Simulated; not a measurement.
Molecular dynamics on a 1×1×1 supercell (4 atoms) of Be₂TeO (ordering on zincblende), relaxed with r2SCAN. Forces come from PBEsol: Langevin thermostat and barostat (NPT), 800 K, steps of 3 fs. Classical nuclei, no spin polarisation; a few dozen steps show the first response, not equilibrium. The structure comes from a prototype and may be hypothetical.

```yaml
crystal:
  lattice:
    - [1.7423107736, 1.0059235942, 5.5594091154]
    - [-1.7423107736, 1.0059235942, 5.5594091154]
    - [0.0, -2.0118471883, 5.5594091154]
  atoms:
    - { symbol: O, position: [0.0041524289, 0.0041524289, 0.0041524289] }
    - { symbol: Te, position: [0.5013081367, 0.5013081367, 0.5013081367] }
    - { symbol: Be, position: [0.6457951612, 0.6457951612, 0.6457951612] }
    - { symbol: Be, position: [0.0987442733, 0.0987442733, 0.0987442733] }
kpoints:
  mp_grid: { grid: [4, 4, 4] }
hamiltonian:
  xc: pbesol
scf:
  occupations: { method: fermi_dirac, width: 0.069 }
md:
  ensemble: npt_langevin
  temperature: 800
  timestep: 3.0
  n_steps: 30
  initial_velocities: maxwell_boltzmann
  seed: 2829
```

Run as `dft run input.yaml --threads 4 --pin off --max-ram 3686MiB --backend cpu --events-out ev --progress --plain --runs-dir out`.

Question: What wall time did it need on 4 threads of Arm Neoverse V1, on a shared host, load about 0.6 per core, and how much host memory at the peak?

Answer: About 34 s, with a peak of 0.43 GiB.

Question: How do temperature and energy develop?

Answer: The temperature starts at 600 K, is lowest at step 17 (180 K, 51 fs) and ends at 647 K. The atoms start on their lattice sites with kinetic energy alone, so much of it first passes into potential energy. The first value is 3/4 of the setting, since velocities are drawn without the motion of the centre of mass and T is counted over all atoms.
```tsv
step	t (fs)	T (K)	free energy F from step 0 (meV/atom)	kinetic energy (meV/atom)	pressure (GPa)	volume (Å³/atom)	largest force (eV/Å)
0	0	600	0.0	77.6	-0.86	14.62	0.20
1	3	848	0.7	109.6	-1.40	14.61	0.52
2	6	925	6.3	119.5	-1.75	14.60	0.83
3	9	706	12.0	91.3	-2.02	14.60	1.08
4	12	575	14.5	74.3	-1.78	14.60	1.14
5	15	616	14.9	79.6	-0.79	14.60	1.04
6	18	423	17.8	54.7	0.32	14.60	1.15
7	21	331	23.9	42.7	1.65	14.60	1.36
8	24	312	30.8	40.3	3.20	14.62	1.78
9	27	357	32.4	46.2	4.76	14.63	2.25
10	30	400	23.6	51.7	5.81	14.65	2.44
11	33	619	-0.3	80.0	5.91	14.67	1.97
12	36	783	-23.8	101.2	5.66	14.69	1.20
13	39	827	-39.3	106.9	5.07	14.70	0.93
14	42	821	-38.8	106.2	4.39	14.71	0.70
15	45	477	-16.4	61.6	3.90	14.72	1.40
16	48	252	12.6	32.5	3.84	14.73	2.07
17	51	180	26.7	23.2	3.98	14.73	2.38
18	54	187	16.8	24.1	4.06	14.73	2.23
19	57	432	-10.7	55.9	4.33	14.73	1.70
20	60	702	-39.4	90.8	4.96	14.72	0.85
21	63	874	-49.6	113.0	6.12	14.71	0.51
22	66	837	-37.3	108.1	7.48	14.73	1.35
23	69	717	-13.5	92.6	8.42	14.75	2.16
24	72	643	0.7	83.1	8.03	14.78	2.24
25	75	511	-1.4	66.1	6.15	14.81	1.69
26	78	531	-4.3	68.7	4.09	14.85	1.35
27	81	582	-4.4	75.3	2.23	14.88	1.44
28	84	605	-3.1	78.2	0.83	14.92	1.68
29	87	530	-1.9	68.5	-0.21	14.97	1.83
30	90	647	-5.7	83.7	-0.86	15.01	1.70
```

Positions (Å) and forces (eV/Å) at step 30:
```
cell (Å): 1.758 1.015 5.609; -1.758 1.015 5.609; 0.000 -2.030 5.609
O   -0.037   0.043   0.074    -0.644   0.509   0.472
Te  -0.044  -0.080   8.437    -0.225   1.197   0.512
Be   0.152  -0.374  10.860     0.444  -0.381  -0.008
Be  -0.121   0.083   1.695     0.425  -1.325  -0.976
```
